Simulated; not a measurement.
# Equation of state of sodium, simple cubic

These are results of DFT, PBE, plane waves (420 eV) with PAW, scalar-relativistic, not measurements.

The cell is scaled uniformly from the relaxed one, with fractional coordinates and shape fixed. Energies are extrapolated to zero smearing, pressures are those at the given smearing. Magnetic state: spin not included.

| V (Å³/atom) | E − E₀ (meV/atom) | P (GPa) |
| --- | --- | --- |
| 35.030 | 12.4 | 0.97 |
| 36.622 | 4.9 | 0.58 |
| 38.214 | 1.0 | 0.26 |
| 39.807 | 0.0 | -0.01 |
| 41.399 | 1.4 | -0.23 |
| 42.991 | 4.9 | -0.42 |
| 44.583 | 10.0 | -0.57 |

**Question.** Fit a third-order Birch-Murnaghan equation.

**Answer.** V₀ = 39.62 Å³/atom, B₀ = 6.2 GPa, B₀′ = 3.7.

Timing: 7 timed runs behind this (PBE equation of state) took 0.98 to 2.5 s of wall time each (median 1.5 s), on one thread of Intel Xeon Platinum 8259CL (Skylake/Cascade Lake). The hosts were shared, and the program was a development build.
